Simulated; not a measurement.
The calculation used DFT PBE, scalar-relativistic, plane waves, PAW. All cells share a 420 eV cutoff and Γ-centred k meshes spaced at most about 0.3 Å⁻¹ (about 0.25 or finer for metals, 2π included). Spin is collinear in cells that carry moments; the others ran without spin or lost their moments.

All energies are static (0 K, no zero-point motion).

Two relaxed structures of Na4TiO3:

A. (parallel moments up to 1.1 μB)

```yaml
crystal:
  lattice:
    - [-3.54681, 3.54681, 4.02643]
    - [3.54681, -3.54681, 4.02643]
    - [3.54681, 3.54681, -4.02643]
  atoms:
    - { symbol: Na, position: [0.30214, 0.50273, 0.50000] }
    - { symbol: Na, position: [0.99727, 0.19786, 0.50000] }
    - { symbol: Na, position: [0.00273, 0.80214, 0.50000] }
    - { symbol: Na, position: [0.69786, 0.49727, 0.50000] }
    - { symbol: Na, position: [0.80214, 0.30214, 0.79942] }
    - { symbol: Na, position: [0.49727, 0.99727, 0.79942] }
    - { symbol: Na, position: [0.19786, 0.69786, 0.20058] }
    - { symbol: Na, position: [0.50273, 0.00273, 0.20058] }
    - { symbol: Ti, position: [0.50000, 0.50000, 0.00000] }
    - { symbol: Ti, position: [0.00000, 0.00000, 0.00000] }
    - { symbol: O, position: [0.34058, 0.15942, 0.50000] }
    - { symbol: O, position: [0.65942, 0.84058, 0.50000] }
    - { symbol: O, position: [0.84058, 0.34058, 0.18116] }
    - { symbol: O, position: [0.25000, 0.25000, 0.00000] }
    - { symbol: O, position: [0.75000, 0.75000, 0.00000] }
    - { symbol: O, position: [0.15942, 0.65942, 0.81884] }
```

B. (no moments)

```yaml
crystal:
  lattice:
    - [4.12024, 0.00000, 0.00000]
    - [0.00000, 4.12024, 0.00000]
    - [0.00000, 0.00000, 7.52688]
  atoms:
    - { symbol: Na, position: [0.00000, 0.50000, 0.50000] }
    - { symbol: Na, position: [0.50000, 0.00000, 0.50000] }
    - { symbol: Na, position: [0.50000, 0.50000, 0.18550] }
    - { symbol: Na, position: [0.50000, 0.50000, 0.81450] }
    - { symbol: Ti, position: [0.00000, 0.00000, 0.00000] }
    - { symbol: O, position: [0.00000, 0.50000, 0.00000] }
    - { symbol: O, position: [0.50000, 0.00000, 0.00000] }
    - { symbol: O, position: [0.50000, 0.50000, 0.50000] }
```

Task: Which is lower in energy, and by how much?

Result: B is lower, by 0.34 eV/atom. A has space group I4/mcm (No. 140), 12.7 Å³/atom and no gap on its mesh; B has space group P4/mmm (No. 123), 16.0 Å³/atom and no gap. Counting O atoms around Na and Ti (those within 1.25 times the shortest such distance or 1.15 times the sum of covalent radii; a plus sign parts nearer from farther groups; a slash parts the counts of unlike sites), A has Na 1+2+3, Ti 2 and B has Na 2/5, Ti 4. Their magnetic states differ too. The lower one is the more open, so pressure narrows the difference. Both come from invented guesses.

A magnetic state wasn't ruled out in cells without spin, among them P4/mmm. The magnetic state reached may not be the lowest. Cells relaxed within their symmetry can be saddle points. Some candidate types were left out of the draw beforehand, so a known form may be missing.
